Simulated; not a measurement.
The calculation used DFT PBE, scalar-relativistic, plane waves, PAW. All cells share a 420 eV cutoff and Γ-centred k meshes spaced at most about 0.3 Å⁻¹ (about 0.25 or finer for metals, 2π included). Spin is collinear.

All energies are static (0 K, no zero-point motion).

Compare these two cells of MgVSe₃, each relaxed at this level.

A. (parallel moments up to 1.3 μB, small opposite ones on other atoms)

```cif
data_structure
_symmetry_space_group_name_H-M 'Cmcm'
_symmetry_Int_Tables_number 63
_cell_length_a 3.5200
_cell_length_b 12.2482
_cell_length_c 9.4347
_cell_angle_alpha 90.000
_cell_angle_beta 90.000
_cell_angle_gamma 90.000
_cell_volume 406.76
loop_
_atom_site_label
_atom_site_type_symbol
_atom_site_symmetry_multiplicity
_atom_site_Wyckoff_symbol
_atom_site_fract_x
_atom_site_fract_y
_atom_site_fract_z
_atom_site_occupancy
Mg1 Mg 4 c 0.50000 0.24850 0.75000 1
V1 V 4 a 0.00000 0.00000 0.00000 1
Se1 Se 4 c 0.50000 0.41628 0.25000 1
Se2 Se 8 f 0.00000 0.36371 0.56527 1
```

B. (parallel moments up to 1.2 μB, small opposite ones on other atoms)

```cif
data_structure
_symmetry_space_group_name_H-M 'R-3:H'
_symmetry_Int_Tables_number 148
_cell_length_a 6.5259
_cell_length_b 6.5259
_cell_length_c 17.7298
_cell_angle_alpha 90.000
_cell_angle_beta 90.000
_cell_angle_gamma 120.000
_cell_volume 653.91
loop_
_atom_site_label
_atom_site_type_symbol
_atom_site_symmetry_multiplicity
_atom_site_Wyckoff_symbol
_atom_site_fract_x
_atom_site_fract_y
_atom_site_fract_z
_atom_site_occupancy
Mg1 Mg 6 c 0.33333 0.66667 0.01596 1
V1 V 6 c 0.00000 0.00000 0.16884 1
Se1 Se 18 f 0.69306 0.02723 0.08751 1
```

Question: Which form is favoured at zero pressure, and by what margin per atom?

Answer: B is lower, by 60 meV/atom. A has space group Cmcm (No. 63), 20.3 Å³/atom and no gap on its mesh; B has Mg and V ordered on corundum sites, space group R-3 (No. 148), 21.8 Å³/atom and no gap. Counting Se atoms around Mg and V (those within 1.25 times the shortest such distance or 1.15 times the sum of covalent radii, 1.27 where that leaves under three; a plus sign parts nearer from farther groups), A has Mg 6+2, V 6 and B has Mg 6, V 6. The lower one is the more open, so pressure narrows the difference. Both come from invented guesses.

No Hubbard U is applied to the 3d shell of V. The magnetic state reached may not be the lowest. Cells relaxed within their symmetry can be saddle points. Some structure types and database cells were kept out of the candidates from the start, so a known form may be missing.
